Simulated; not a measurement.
The calculation used DFT PBE, scalar-relativistic, plane waves, PAW. All cells share a 420 eV cutoff and Γ-centred k meshes spaced at most about 0.3 Å⁻¹ (about 0.25 or finer for metals, 2π included). Spin is collinear in cells that carry moments; the others ran without spin or lost their moments.

Temperature and zero-point effects are left out.

Two relaxed structures of TiW2C3:

1. (parallel moments up to 0.3 μB) Space group P-6m2 (No. 187), hexagonal, a = 2.948 Å, c = 8.448 Å. Around Ti lie 6 C at 2.24 Å, 2 W at 2.80 Å and 6 Ti at 2.95 Å; W is surrounded by 6 C at 2.17–2.22 Å, 1 Ti at 2.80 Å and 7 W at 2.85–2.95 Å; C on a site of symmetry 3m is surrounded by 3 W at 2.17 Å and 3 Ti at 2.24 Å; C on a site of symmetry -6m2 has 6 W at 2.22 Å.

2. (no moments) Space group P-62m (No. 189), hexagonal, a = 5.107 Å, c = 2.815 Å. Ti has 6 C at 2.25 Å, 2 Ti at 2.82 Å and 6 W at 2.95 Å; around W lie 6 C at 2.19 Å, 5 W at 2.82–2.95 Å and 3 Ti at 2.95 Å; C has 4 W at 2.19 Å and 2 Ti at 2.25 Å.

Task: Which placement of the atoms is lower in energy, and by how much?

Result: Cell 1 is lower, by 68 meV/atom. The two share one framework of sites and differ in which element sits where. Cell 1 has Ti and W ordered on tungsten carbide sites, space group P-6m2 (No. 187), 10.6 Å³/atom and no gap on its mesh; cell 2 has Ti and W ordered on tungsten carbide sites, space group P-62m (No. 189), 10.6 Å³/atom and no gap. Counting C atoms around Ti and W (those within 1.25 times the shortest such distance or 1.15 times the sum of covalent radii), cell 1 and cell 2 both have Ti 6, W 6. Their magnetic states differ too, which can make part of the margin. Both come from invented guesses. The lowest form computed isn't among them: it has Ti and W ordered on rock salt sites, space group P-3m1 (No. 164), 10.4 Å³/atom and lies 33 meV/atom below the best shown.

Spin–orbit coupling, which can matter for W, is left out. The magnetic state reached may not be the lowest. Cells relaxed within their symmetry can be saddle points.
